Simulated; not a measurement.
System: LiH (rock salt type), 2 atoms in the cell.

```
Li H
1.0
     0.00000    2.01000    2.01000
     2.01000    0.00000    2.01000
     2.01000    2.01000    0.00000
Li H
1 1
Direct
  0.00000 0.00000 0.00000
  0.50000 0.50000 0.50000
```

Code and potentials: all-electron LAPW. Settings: k-mesh 6×6×6 Γ-centred; Fermi–Dirac smearing of 0.02 eV; no spin polarisation.

Plain PBE gives:

```json
{
 "Pressure": "-0.33 GPa",
 "Gap on the mesh": "2.99 eV"
}
```

**Question.** What changes under r²SCAN?

**Answer.** The pressure drops by 0.03 GPa to -0.36 GPa; the gap increases by 0.65 eV to 3.64 eV.

A gap read on the mesh is an upper bound of this method's gap, since the mesh can miss a band edge. Semilocal functionals give gaps that mostly lie well below measured ones.
